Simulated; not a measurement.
# RbPd (P1): convergence with k mesh

Aim: find how far k mesh must go before the results for RbPd settle, at PBE. This setting moves, with any that are tied to it; all else stays.

Program: an electronic-structure code. These are calculated values, not measurements. Logs are shortened: lines on timing, memory, paths and dates and some standing lists are left out, and cuts for length are marked.

## 1. The cell of the first run

The typed cell holds 2 atoms: a = 4.379 Å, b = 4.379 Å, c = 4.379 Å, α = 60.00°, β = 60.00°, γ = 60.00°.

The cell was built by a generator and needn't be a form met in nature.

The cell isn't the ideal one: atoms moved at random, drawn with an rms of 0.05 Å.

## 2. With k mesh 2 × 2 × 2

input.yaml reads:

```yaml
crystal:
  lattice:
    - [0.0, 3.09676194, 3.09676194]
    - [3.09676194, 0.0, 3.09676194]
    - [3.09676194, 3.09676194, 0.0]
  atoms:
    - { symbol: Rb, position: [0.49592, 0.501687, 0.501116] }
    - { symbol: Pd, position: [-0.000464, -0.009496, -0.003461] }
hamiltonian:
  xc: pbe
  pseudopotentials: { kind: paw }
kpoints:
  mp_grid: { grid: [2, 2, 2] }
scf:
  occupations: { method: cold, width: 0.1 }
output:
  forces: true
  stress: true
  eigenvalues: true
```

Potentials or basis: built-in PAW.

Run with:

```
$ dft run input.yaml --threads 2 --pin off --max-ram 5632MiB --backend cpu --events-out ev --progress --plain --runs-dir out
```

It took 0.55 s on 2 threads of Arm Neoverse V1, shared host; peak memory 0.28 GiB.

What came out:

| Item | Value |
| --- | --- |
| Free energy | -10238.5756 eV |
| Pressure | 3.0 GPa |
| Largest force | 0.038 eV/Å |
| Band gap on the k mesh | 0.76 eV |

## 3. With k mesh 3 × 3 × 3

input.yaml: that of step 2 with these lines changed.

```diff
@@ -12,3 +12,3 @@
 kpoints:
-  mp_grid: { grid: [2, 2, 2] }
+  mp_grid: { grid: [3, 3, 3] }
 scf:
```

Potentials or basis: built-in PAW.

Run with:

```
$ dft run input.yaml --threads 2 --pin off --max-ram 5632MiB --backend cpu --events-out ev --progress --plain --runs-dir out
```

Wall time 0.87 s (2 threads of Arm Neoverse V1, shared host); peak memory 0.29 GiB.

What came out:

* Free energy: -10238.8840 eV
* Pressure: 3.6 GPa
* Largest force: 0.081 eV/Å
* Band gap on the k mesh: none (metal or under the smearing width)

## 4. With k mesh 4 × 4 × 4

input.yaml: that of step 3 with these lines changed.

```diff
@@ -12,3 +12,3 @@
 kpoints:
-  mp_grid: { grid: [3, 3, 3] }
+  mp_grid: { grid: [4, 4, 4] }
 scf:
```

Run with:

```
$ dft run input.yaml --threads 2 --pin off --max-ram 5632MiB --backend cpu --events-out ev --progress --plain --runs-dir out
```

Run time: 1.6 s. Hardware: 2 threads of Arm Neoverse V1, shared host; peak memory 0.32 GiB.

Results:

- Free energy: -10238.6942 eV
- Pressure: 4.4 GPa
- Largest force: 0.068 eV/Å
- Band gap on the k mesh: none (metal or under the smearing width)

## 5. With k mesh 6 × 6 × 6

input.yaml: that of step 4 with these lines changed.

```diff
@@ -12,3 +12,3 @@
 kpoints:
-  mp_grid: { grid: [4, 4, 4] }
+  mp_grid: { grid: [6, 6, 6] }
 scf:
```

Run with:

```
$ dft run input.yaml --threads 2 --pin off --max-ram 5632MiB --backend cpu --events-out ev --progress --plain --runs-dir out
```

Run time: 4.7 s. Hardware: 2 threads of Arm Neoverse V1, shared host; peak memory 0.4 GiB.

What came out:

```
Free energy            : -10238.7444 eV
Pressure               : 3.8 GPa
Largest force          : 0.081 eV/Å
Band gap on the k mesh : none (metal or under the smearing width)
```

## 6. With k mesh 7 × 7 × 7

input.yaml: that of step 5 with these lines changed.

```diff
@@ -12,3 +12,3 @@
 kpoints:
-  mp_grid: { grid: [6, 6, 6] }
+  mp_grid: { grid: [7, 7, 7] }
 scf:
```

Potentials or basis: built-in PAW.

Run with:

```
$ dft run input.yaml --threads 2 --pin off --max-ram 5632MiB --backend cpu --events-out ev --progress --plain --runs-dir out
```

Run time: 6.8 s. Hardware: 2 threads of Arm Neoverse V1, shared host; peak memory 0.46 GiB.

It converged, with:

| Property | Result |
| --- | --- |
| Free energy | -10238.7793 eV |
| Pressure | 4.0 GPa |
| Largest force | 0.075 eV/Å |
| Band gap on the k mesh | none (metal or under the smearing width) |

## 7. With k mesh 8 × 8 × 8

input.yaml: that of step 6 with these lines changed.

```diff
@@ -12,3 +12,3 @@
 kpoints:
-  mp_grid: { grid: [7, 7, 7] }
+  mp_grid: { grid: [8, 8, 8] }
 scf:
```

Run with:

```
$ dft run input.yaml --threads 2 --pin off --max-ram 5632MiB --backend cpu --events-out ev --progress --plain --runs-dir out
```

It took 11 s on 2 threads of Arm Neoverse V1, shared host; peak memory 0.53 GiB.

The run converged. Its results:

```
Free energy            : -10238.7632 eV
Pressure               : 3.8 GPa
Largest force          : 0.079 eV/Å
Band gap on the k mesh : none (metal or under the smearing width)
```

## 8. With k mesh 10 × 10 × 10

input.yaml: that of step 7 with these lines changed.

```diff
@@ -12,3 +12,3 @@
 kpoints:
-  mp_grid: { grid: [8, 8, 8] }
+  mp_grid: { grid: [10, 10, 10] }
 scf:
```

Run with:

```
$ dft run input.yaml --threads 2 --pin off --max-ram 5632MiB --backend cpu --events-out ev --progress --plain --runs-dir out
```

Run time: 20 s. Hardware: 2 threads of Arm Neoverse V1, shared host; peak memory 0.75 GiB.

It converged, with:

```yaml
Free_energy: -10238.7687 eV
Pressure: 3.9 GPa
Largest_force: 0.078 eV/Å
Band_gap_on_the_k_mesh: none (metal or under the smearing width)
```

## 9. With k mesh 12 × 12 × 12

input.yaml: that of step 8 with these lines changed.

```diff
@@ -12,3 +12,3 @@
 kpoints:
-  mp_grid: { grid: [10, 10, 10] }
+  mp_grid: { grid: [12, 12, 12] }
 scf:
```

Potentials or basis: built-in PAW.

Run with:

```
$ dft run input.yaml --threads 2 --pin off --max-ram 5632MiB --backend cpu --events-out ev --progress --plain --runs-dir out
```

The log of the run:

```text
Warning: RAYON_NUM_THREADS=2 ignored (pool sized by the plan → 2); use --threads N
Engine: dft, aarch64-unknown-linux-gnu
Pseudopotentials: kind: paw
Pseudopotential: Rb, paw, valence charge 9, recommended cutoff 420 eV (normal), Rb.paw
Pseudopotential: Pd, paw, valence charge 18, recommended cutoff 420 eV (normal), Pd.paw
Functional definition: PBE
  parameter kappa = 0.804
  parameter beta = 0.06672455060314922
  exchange = pbe_x(kappa = kappa, mu = beta*pi^2/3)
  correlation = pbe_c(beta = beta)
Crystal: 2 atoms, lattice volume = 59.395 Å³
Basis set: ecut = 420 eV, 1211 PW (Γ), exchange–correlation on 60×60×60 points (8 copies of the dense FFT grid, shifted against one another)
Bands: 18, of which v1, the nominal top of the filled ones, is band 14 counted from 1 (13 counted from 0)
Symmetry: 1 space group operations
Space group: P1 (ITA 1), of the structure as read, at distance tolerance 3.9e-5 Å
k-points: 868 of 1728 (time reversal used)
Non-local potential: Rb, projectors of the file, l = 0: 3, l = 1: 2, l = 2: 2
Non-local potential: Pd, projectors of the file, l = 0: 2, l = 1: 2, l = 2: 2, l = 3: 1
PAW form: soft (Blöchl's): semilocal exchange-correlation on the pseudo side does not see the compensation charge
PAW one-centre angular grid: Rb, 110 points (default); XC on 64 Gauss nodes
PAW one-centre angular grid: Pd, 590 points (default); XC on 64 Gauss nodes
Initial density: superposition of atomic densities (neutral atoms: chi_scale 0, normalization atom), corrected by the library's trained network
Initial wavefunctions: pseudopotential atomic-orbital guess
Functional: x = pbe(κ = 0.804, μ = 0.2195149727645171), c = pbe(β = 0.06672455060314922)
SCF iter   1: F=—  HF=-10238.770514 eV  |F-HF|=—  |Δ(HF+E_count)|=         —  Δρ=2.28e-3  dr2=3.74e-3  ethr=1.77e-3  ⟨swp⟩=6.0  Hψ=84136  notcnv=0
preconditioner: auto → Kerker (q_TF=auto, 2.392 Å⁻¹)  [metal: Δε(μ)=0.020 eV  Ē_g=9.004 eV  σ=0.100 eV  W_gap=0.14  n_scr=14 (ndim 8)  ℏωp=19.9 eV  f_vac=0.007  D(μ)=1.85/eV (n_scr^D=14)]
SCF iter   2: F=—  HF=-10238.771376 eV  |F-HF|=—  |Δ(HF+E_count)|=   8.62e-4  S|Δr|=    0.00e0  Δρ=1.50e-3  dr2=2.63e-3  ethr=1.38e-5  ⟨swp⟩=2.3  Hψ=30408  notcnv=0
SCF iter   3: F=—  HF=-10238.771533 eV  |F-HF|=—  |Δ(HF+E_count)|=   1.57e-4  S|Δr|=    0.00e0  Δρ=1.44e-3  dr2=1.03e-3  ethr=9.73e-6  ⟨swp⟩=2.0  Hψ=21534  notcnv=0
SCF iter   4: F=—  HF=-10238.771511 eV  |F-HF|=—  |Δ(HF+E_count)|=   2.22e-5  S|Δr|=    0.00e0  Δρ=4.72e-4  dr2=1.25e-4  ethr=3.80e-6  ⟨swp⟩=2.5  Hψ=25513  notcnv=0
SCF iter   5: F=—  HF=-10238.771523 eV  |F-HF|=—  |Δ(HF+E_count)|=   1.23e-5  S|Δr|=    0.00e0  Δρ=9.37e-5  dr2=9.18e-6  ethr=4.64e-7  ⟨swp⟩=2.0  Hψ=20278  notcnv=0
SCF iter   6: F=—  HF=-10238.771530 eV  |F-HF|=—  |Δ(HF+E_count)|=   6.92e-6  S|Δr|=    0.00e0  Δρ=4.23e-5  dr2=1.62e-6  ethr=3.40e-8  ⟨swp⟩=2.1  Hψ=20125  notcnv=0
SCF iter   7: F=—  HF=-10238.771530 eV  |F-HF|=—  |Δ(HF+E_count)|=   5.27e-7  S|Δr|=    0.00e0  Δρ=1.12e-5  dr2=1.13e-7  ethr=6.01e-9  ⟨swp⟩=2.0  Hψ=20297  notcnv=0
SCF iter   8: F=-10238.771530 eV  HF=-10238.771530 eV  |F-HF|=4.59e-9  |Δ(HF+E_count)|=   1.51e-8  S|Δr|=    0.00e0  Δρ=2.57e-6  dr2=7.46e-9  ethr=3.70e-10  ⟨swp⟩=5.0  Hψ=54267  notcnv=0
SCF 1 converged in 8 iterations: F = -10238.771530 eV  dr2 = 7.46e-9
SCF converged after 8 iterations
Stability not checked: this state was not tested for a lower state beside it, because cold or Methfessel-Paxton smearing, or corrected tetrahedra, fill the levels in a way that the test cannot read (fill_not_monotonic; see scf.lower_state_search)
Free energy (F): -10238.771530 eV
Harris-Foulkes:  -10238.771530 eV  (|F-HF|=4.59e-9)
Internal energy: -10238.768750 eV  (E = F + TS)
E sigma→0 (E₀):  -10238.770604 eV
Entropy (-TS):   -0.002781 eV (-1.390 meV/atom)
Fermi energy:    8.163720 eV
Step filling:    the computed levels leave a gap of 0.0001 eV = 0.0 smearing widths at the electron count; against every level under it full and every level over it empty, smearing changes F+E_penalty+E_count by -1.402 meV and its σ→0 estimate by -0.475 meV
--- Per-component energies (eV) ---
  E_band       = -374.362386
  E_kinetic    = 714.571238
  E_local      = -3452.921515  (includes V_loc(G=0)·N_el)
  E_nonlocal   = 394.158191
  E_hartree    = 1344.940281
  E_xc         = -298.960733
  E_vxc        = -347.962790  (∫ρ·V_xc dr)
  E_paw        = -6371.793098  (= ΣΔE_a)
  E_vpaw       = -372.084533  (= ΣTr[D̂ρ^β])
  E_aug_tail   = 0.000187  (compensation charges beyond the density's cutoff)
  E_ewald      = -2568.763302
  E_smearing   = -0.002781  (= −TS)
  E_closure    = -0.000000  (closes the sum)
  Σ components = -10238.771530   (vs F -10238.771530, Δ=0.00e0)
--- Forces (eV/Å), atoms counted from 1 ---
  atom   1  Rb    -0.07044903    -0.00426986    -0.03366765
  atom   2  Pd     0.07044767     0.00426978     0.03366699
  max |Σ_I F_I| component: 1.36e-6 eV/Å
--- Stress (GPa, compression-positive) ---
        3.861539      -0.001567      -0.012345
       -0.001567       3.823251      -0.000750
       -0.012345      -0.000750       3.831958
  P = ⅓ Tr σ = 3.8389 GPa (38.389 kbar)
--- Band table (eV; the first three rows and the last of 868) ---
  k-point 0: bands = ["-74.7239", "-40.5440", "-40.5435", "-40.5434", "-18.7426", "-2.7588", "-2.7571", "-2.7567", "5.3371", "6.3604", "6.3615", "6.3807", "6.3813", "6.3827", "14.5731", "14.5798", "14.5877", "16.2924"]
  k-point 1: bands = ["-74.7239", "-40.5441", "-40.5435", "-40.5434", "-18.7402", "-2.7969", "-2.7660", "-2.7650", "5.4702", "6.3795", "6.3905", "6.3973", "6.4101", "6.4112", "14.0284", "14.4871", "14.4944", "15.7702"]
  k-point 2: bands = ["-74.7239", "-40.5442", "-40.5436", "-40.5435", "-18.7337", "-2.9005", "-2.7880", "-2.7870", "5.8513", "6.4028", "6.4609", "6.4643", "6.5016", "6.5038", "13.0179", "14.0212", "14.0252", "15.4243"]
  k-point 867: bands = ["-74.7239", "-40.5447", "-40.5440", "-40.5436", "-18.7066", "-3.2838", "-2.8767", "-2.8751", "6.5375", "6.7354", "6.7357", "6.9688", "6.9700", "8.6608", "9.2127", "12.1220", "12.1240", "16.4084"]
```

It took 35 s on 2 threads of Arm Neoverse V1, shared host; peak memory 1.1 GiB.

Results:

| Property | Result |
| --- | --- |
| Free energy | -10238.7715 eV |
| Pressure | 3.8 GPa |
| Largest force | 0.078 eV/Å |
| Band gap on the k mesh | none (metal or under the smearing width) |

## 10. Summary

| k mesh | energy less the tightest run, at zero smearing (meV/atom) | pressure (GPa) | largest force (eV/Å) | gap on the mesh (eV) | SCF cycles | CPU time (s) | peak memory (GiB) |
| --- | --- | --- | --- | --- | --- | --- | --- |
| 2 × 2 × 2 | 97.50 | 3.04 | 0.038 | 0.755 | 7 | 0.97 | 0.28 |
| 3 × 3 × 3 | -56.06 | 3.62 | 0.081 | 0.000 | 6 | 1.6 | 0.29 |
| 4 × 4 × 4 | 38.42 | 4.42 | 0.068 | 0.000 | 6 | 3.1 | 0.32 |
| 6 × 6 × 6 | 14.21 | 3.84 | 0.081 | 0.000 | 7 | 9.2 | 0.4 |
| 7 × 7 × 7 | -4.59 | 4.03 | 0.075 | 0.000 | 6 | 13 | 0.46 |
| 8 × 8 × 8 | 4.09 | 3.81 | 0.079 | 0.000 | 7 | 21 | 0.53 |
| 10 × 10 × 10 | 1.49 | 3.86 | 0.078 | 0.000 | 7 | 40 | 0.75 |
| 12 × 12 × 12 | 0.00 | 3.84 | 0.078 | 0.000 | 8 | 70 | 1.1 |

Against the tightest run, the pressure stays within 0.1 GPa from 8 × 8 × 8 on; the largest force stays within 0.005 eV/Å from 6 × 6 × 6 on; the gap on the mesh stays within 0.01 eV from 3 × 3 × 3 on. Not settled before the last step: the energy (to 1 meV/atom). Meshes of other sizes hit other points, so gaps and Fermi surfaces needn't settle smoothly. The tightest run that finished is the yardstick and may itself not be fully converged.
